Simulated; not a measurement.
# Energy against total moment in CrSi₇O₁₆

CrSi₇O₁₆ is taken as a cell of a measured crystal with one cation replaced (not relaxed), 24 atoms in the cell. One Si of COD entry 1010944 is replaced by Cr, with no charge compensation. Forces or pressure are large, so the cell is far from its computed equilibrium.

```yaml
crystal:
  lattice:
    - [7.12000, 0.00000, 0.00000]
    - [0.00000, 7.12000, 0.00000]
    - [0.00000, 0.00000, 7.12000]
  atoms:
    - { symbol: Si, position: [0.50000, 0.00000, 0.50000] }
    - { symbol: Si, position: [0.25000, 0.25000, 0.25000] }
    - { symbol: O, position: [0.12500, 0.12500, 0.12500] }
    - { symbol: O, position: [0.62500, 0.87500, 0.37500] }
    - { symbol: O, position: [0.87500, 0.87500, 0.12500] }
    - { symbol: O, position: [0.37500, 0.12500, 0.37500] }
    - { symbol: Cr, position: [0.50000, 0.50000, 0.00000] }
    - { symbol: Si, position: [0.25000, 0.75000, 0.75000] }
    - { symbol: O, position: [0.12500, 0.62500, 0.62500] }
    - { symbol: O, position: [0.62500, 0.37500, 0.87500] }
    - { symbol: O, position: [0.87500, 0.37500, 0.62500] }
    - { symbol: O, position: [0.37500, 0.62500, 0.87500] }
    - { symbol: Si, position: [0.00000, 0.00000, 0.00000] }
    - { symbol: Si, position: [0.75000, 0.25000, 0.75000] }
    - { symbol: O, position: [0.62500, 0.12500, 0.62500] }
    - { symbol: O, position: [0.12500, 0.87500, 0.87500] }
    - { symbol: O, position: [0.37500, 0.87500, 0.62500] }
    - { symbol: O, position: [0.87500, 0.12500, 0.87500] }
    - { symbol: Si, position: [0.00000, 0.50000, 0.50000] }
    - { symbol: Si, position: [0.75000, 0.75000, 0.25000] }
    - { symbol: O, position: [0.62500, 0.62500, 0.12500] }
    - { symbol: O, position: [0.12500, 0.37500, 0.37500] }
    - { symbol: O, position: [0.37500, 0.37500, 0.12500] }
    - { symbol: O, position: [0.87500, 0.62500, 0.37500] }
```

Site labels below count the atoms in this order, from 1.

Theory: development build ahead of 0.2.0, DFT, PBE+U, PAW, plane waves, scalar-relativistic.

```yaml
Hubbard_term_Dudarev_form: U − J = 3.5 eV on Cr d, on Löwdin-orthonormalised all-electron atomic orbitals
Plane-wave_cutoff: 420 eV
k-point_mesh: 1×1×1 (Γ-centred)
Occupations: Gaussian smearing, 0.05 eV
```

Site moments are integrals over atomic spheres and don't add up to the total.

A static U favours moments and orbital order; the result depends on U and need not be the measured state.

One k-point is far from converged for this cell: the case tests the SCF and predicts nothing for the material.

Each run fixes N↑ − N↓ and starts with that moment spread in parallel over the Cr atoms; no search for lower states follows. Energies are free energies per cell above the lowest run, the runs with a free moment included. A row is the solution that its start led to, not a proven minimum at that M. The run at M = 0 starts without moments and gives the spin-unpolarised solution. The cell holds one magnetic atom, so only parallel order fits; orders in a larger cell may lie lower. The program warns that the SCF threshold is loose for stress, so pressures can be off by 0.1 GPa or more.

The run at M = 4.00 μB took 1.1 s on 4 threads of AMD EPYC 9R45 96-Core Processor (Zen 5) (shared host), peak memory 0.62 GiB.

```json
{"fixed M (μB/cell)": "0.00", "F − F(lowest) (meV/cell)": "1651", "moments of Cr7 (μB)": "0.00", "pressure (GPa)": "34.9"}
{"fixed M (μB/cell)": "2.00", "F − F(lowest) (meV/cell)": "0", "moments of Cr7 (μB)": "1.20", "pressure (GPa)": "35.1"}
{"fixed M (μB/cell)": "4.00", "F − F(lowest) (meV/cell)": "5660", "moments of Cr7 (μB)": "1.19", "pressure (GPa)": "35.3"}
{"fixed M (μB/cell)": "6.00", "F − F(lowest) (meV/cell)": "12284", "moments of Cr7 (μB)": "1.68", "pressure (GPa)": "39.1"}
```

The lowest fixed-moment run is the one at M = 2.00 μB (0 meV). With the constraint released: “usual moment scaled by 0.1, free total moment [Cr7 0.30 μB]” ends at 2.00 μB, 0 meV; “usual moment, free total moment [Cr7 3.00 μB]” ends at 2.00 μB, 0 meV.
